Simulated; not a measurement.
# An added O started as a split pair with a Sr atom in cubic perovskite SrZrO3, 41 atoms, charge 0

All numbers come from an electronic-structure code (PAW, plane waves, no spin–orbit coupling) at the single k point (¼, ¼, ¼) without its symmetry partners. The atoms were relaxed with PBEsol in a fixed cell; other functionals are single points on those atoms unless said otherwise. The valence top and gap of the host come from its small cell on a dense mesh, with the band extrema sought between the mesh points, lined up by the mean potential, PBEsol gap 3.31 eV, HSE06 gap 4.90 eV, r²SCAN gap 3.94 eV.

Cell: a = 8.260 Å, b = 8.260 Å, c = 8.260 Å, α = 90.00°, β = 90.00°, γ = 90.00°.

Nearest atoms after relaxation, from the placed atom (for vacancies from the middle of the vacant sites): O at 1.46 Å, Zr at 2.25 Å, Zr at 2.25 Å, Sr at 2.53 Å, O at 2.70 Å, Sr at 2.71 Å, O at 2.71 Å, O at 2.95 Å.

Chemical potentials μ are those of reference phases of the elements at zero temperature by the same functional (the usual solids, diamond for C, grey Sn, and the molecules H2, N2, O2, F2, Cl2, Br2 and S8).

```tsv
functional	E(defect) − E(host) − Σ nμ + q·E_VBM (eV)	monopole (eV)	alignment (eV)	formation energy at E_F = VBM (eV)	moment (μB)	wall time, shared host
PBEsol	-1.42	0.00	0.00	-1.42	0 (no spin)	38 s on 7 threads of Neoverse-V2 (relaxation)
```

Estimate the formation energy and moment that HSE06 gives on these atoms.

-0.79 eV at E_F = VBM, moment 0 (no spin). r²SCAN gives -1.14 eV.

HSE06 one-electron levels near the gap (the ten most localised at most), from the host's valence top:

```
level (eV)  spin  filling  atoms sharing it  element of the atom with most weight
     -0.21  both     2.00               7.4                                     O
```

r²SCAN one-electron levels near the gap (the ten most localised at most), from the host's valence top:

```csv
level (eV),spin,filling,atoms sharing it,element of the atom with most weight
-0.15,both,2.00,7.2,O
```

All elements are taken at their own reference at once; growth conditions shift these energies, within the limits that competing phases set.

The ideal cubic host may itself distort, and that gain is in these energies.

One k point and a cell of this size can leave errors of several tenths of an eV in such numbers.
